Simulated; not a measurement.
InGaBi2 as one 4-atom ordering (P-4m2) on the zincblende lattice was put through the program (plane waves). The starting cell comes from a relaxation with PBE.

Starting structure:
```cif
data_structure
_symmetry_space_group_name_H-M 'P 1'
_symmetry_Int_Tables_number 1
_cell_length_a 4.7137
_cell_length_b 4.7137
_cell_length_c 6.6363
_cell_angle_alpha 90.000
_cell_angle_beta 90.000
_cell_angle_gamma 90.000
_cell_volume 147.45
loop_
_atom_site_label
_atom_site_type_symbol
_atom_site_fract_x
_atom_site_fract_y
_atom_site_fract_z
_atom_site_occupancy
Ga1 Ga 0.00000 0.00000 0.00000 1
Bi1 Bi 0.00000 0.50000 0.23375 1
In1 In 0.50000 0.50000 0.50000 1
Bi2 Bi 0.50000 0.00000 0.76625 1
```

What the program printed (shortened):
```
Pseudopotential: Ga, paw, valence charge 13, recommended cutoff 500 eV (meta_gga)
Pseudopotential: Bi, paw, valence charge 15, recommended cutoff 500 eV (meta_gga)
Pseudopotential: In, paw, valence charge 13, recommended cutoff 500 eV (meta_gga)
Functional definition: r2SCAN
Crystal: 4 atoms, lattice volume = 147.453 Å³
Basis set: ecut = 500 eV, 3745 PW (Γ)
Bands: 34, of which v1, the nominal top of the filled ones, is band 28 counted from 1 (27 counted from 0)
Symmetry: 8 space group operations
Space group: P-4m2 (ITA 115)
k-points: 30 of 144 (time reversal used)
preconditioner: auto → Resta (q_TF=auto, 2.322 Å⁻¹)  ε∞=2.5  [σ=0.020 eV  ℏωp=22.9 eV]
relax step 1: F+E_penalty+E_count = -34224.32251432 eV  max|allowed force component| = 2.414e-2 eV/Å  Δτ_max = 0.0000 Å  P = -1.544 GPa  Ω = 147.453 Å³
relax step 2: F+E_penalty+E_count = -34224.34999243 eV  max|allowed force component| = 9.389e-2 eV/Å  Δτ_max = 0.0094 Å  P = +0.666 GPa  Ω = 138.920 Å³
relax step 3: F+E_penalty+E_count = -34224.35485471 eV  max|allowed force component| = 4.322e-2 eV/Å  Δτ_max = 0.0150 Å  P = -0.037 GPa  Ω = 141.261 Å³
relax step 4: F+E_penalty+E_count = -34224.35505320 eV  max|allowed force component| = 1.503e-2 eV/Å  Δτ_max = 0.0071 Å  P = -0.033 GPa  Ω = 141.282 Å³
relax step 5: F+E_penalty+E_count = -34224.35511375 eV  max|allowed force component| = 2.818e-4 eV/Å  Δτ_max = 0.0019 Å  P = -0.002 GPa  Ω = 141.158 Å³
relax step 6: F+E_penalty+E_count = -34224.35430485 eV  max|allowed force component| = 2.683e-4 eV/Å  Δτ_max = 0.0000 Å  P = -0.008 GPa  Ω = 141.158 Å³  (SCF on a basis re-selected at this cell)
SCF converged after 6 iterations
Free energy (F): -34224.354305 eV
Internal energy: -34224.353693 eV  (E = F + TS)
E sigma→0 (E₀):  -34224.353999 eV
Entropy (-TS):   -0.000612 eV (-0.153 meV/atom)
Fermi energy:    7.091285 eV
--- Stress (GPa, compression-positive) ---
       -0.009972       0.000000       0.000000
        0.000000      -0.009972       0.000000
        0.000000       0.000000      -0.005183
  P = ⅓ Tr σ = -0.0084 GPa (-0.084 kbar)
--- Relaxed structure (5 steps of the walk, 5 accepted, 1 SCFs on fresh bases) ---
  F+E_penalty+E_count = -34224.35430485 eV   max|allowed force component| = 2.683e-4 eV/Å
  cell:  # Å, volume = 141.1578 Å³
    - [4.643552, 0.000000, 0.000000]
    - [0.000000, 4.643552, 0.000000]
    - [0.000000, 0.000000, 6.546424]
  atoms:
    - { symbol: Ga, position: [0.000000, 0.000000, 0.000000] }
    - { symbol: Bi, position: [0.000000, 0.500000, 0.233698] }
    - { symbol: In, position: [0.500000, 0.500000, 0.500000] }
    - { symbol: Bi, position: [0.500000, 0.000000, 0.766302] }
```

Question: Which of these blocks stood in the input: relax, gw, phonons, dielectric, magnetization (spin_orbit)?

Answer: relax. The relax steps with a changing cell volume need the relax block with cell.

Question: Which k mesh was typed?

Answer: 6×6×4, Γ-centred. The answer isn't unique; the calculation gave this one.

Question: How were the bands filled?

Answer: With smearing of width σ = 0.02 eV (Fermi-Dirac in this run).

The calculation is spin-unpolarised, and the structure need not be a phase that has been made.

Overlapping bands make a metal at that level, for which these meshes are coarse; small forces, stresses and energy differences are uncertain. A small overlap in a semilocal functional can be an artefact that a hybrid or GW lifts.

Wall times with 4 atoms in the input: PBE band structure, 17 s; PBE relaxation, 43 s; r2SCAN relaxation, 89 s. They ran on 2 threads (processor not recorded). The times give a sense of scale, and aren't a controlled comparison. The program was a development build.
